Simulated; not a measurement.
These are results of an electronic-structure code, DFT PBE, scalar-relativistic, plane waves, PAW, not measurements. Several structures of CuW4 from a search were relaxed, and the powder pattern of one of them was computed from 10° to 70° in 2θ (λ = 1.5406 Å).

Cu Kα1 powder pattern (kinematic, no thermal factors).
| 2θ (°) | relative intensity |
| --- | --- |
| 11.99 | 4 |
| 24.12 | 3 |
| 28.25 | 5 |
| 33.15 | 8 |
| 39.40 | 59 |
| 41.42 | 100 |
| 46.73 | 2 |
| 49.41 | 1 |
| 56.95 | 21 |
| 62.73 | 1 |
| 62.99 | 7 |
| 63.63 | 2 |
| 64.76 | 1 |
| 64.95 | 3 |
| 67.50 | 2 |

Task: Which structure gives it?
A.

Space group I4/mmm (No. 139). a = 3.232 Å, b = 3.232 Å, c = 14.744 Å, α = 90.00°, β = 90.00°, γ = 90.00°
```tsv
atom	site	symmetry	x	y	z
Cu	2a	4/mmm	0.0000	0.0000	0.0000
W	4e	4mm	0.0000	0.0000	0.1938
W	4e	4mm	0.5000	0.5000	0.0956
```

B.

Space group Cmme (No. 67). a = 3.195 Å, b = 4.428 Å, c = 21.847 Å, α = 90.00°, β = 90.00°, γ = 90.00°
```
atom  site  symmetry       x       y       z
  Cu    4g       mm2  0.5000  0.2500  0.0434
   W    4g       mm2  0.5000  0.2500  0.4480
   W    4g       mm2  0.5000  0.2500  0.6555
   W    4g       mm2  0.5000  0.7500  0.7592
   W    4g       mm2  0.5000  0.7500  0.1383
```

C.

Space group Fmmm (No. 69). a = 3.200 Å, b = 4.397 Å, c = 21.956 Å, α = 90.00°, β = 90.00°, γ = 90.00°
```
atom  site  symmetry       x       y       z
  Cu    4a       mmm  0.0000  0.0000  0.0000
   W    8i       mm2  0.0000  0.0000  0.4038
   W    8i       mm2  0.0000  0.0000  0.1983
```

Result: A. Its strongest line, at 2θ = 41.42°, has d = λ/(2 sin θ) = 2.178 Å and is the (1 0 5) reflection of the conventional I4/mmm cell with a = 3.232 Å, c = 14.744 Å. The others have their strongest lines at 40.4° (Fmmm); 40.4° (Cmme). In energy it lies 160 meV/atom above the lowest of those shown.

These are computed cells and needn't be stable.

Time and hardware: 3 of the runs behind this (PBE cell relaxation; inputs of 5 to 10 atoms) took 3.2 to 6.7 min of wall time each, on one thread of Arm Neoverse V2. Launch command: `dft run input.yaml --threads 1 --pin off --max-ram 2560MiB --backend cpu --events-out ev --progress --plain --runs-dir out`. The hosts were shared with other jobs. The program was a development build.
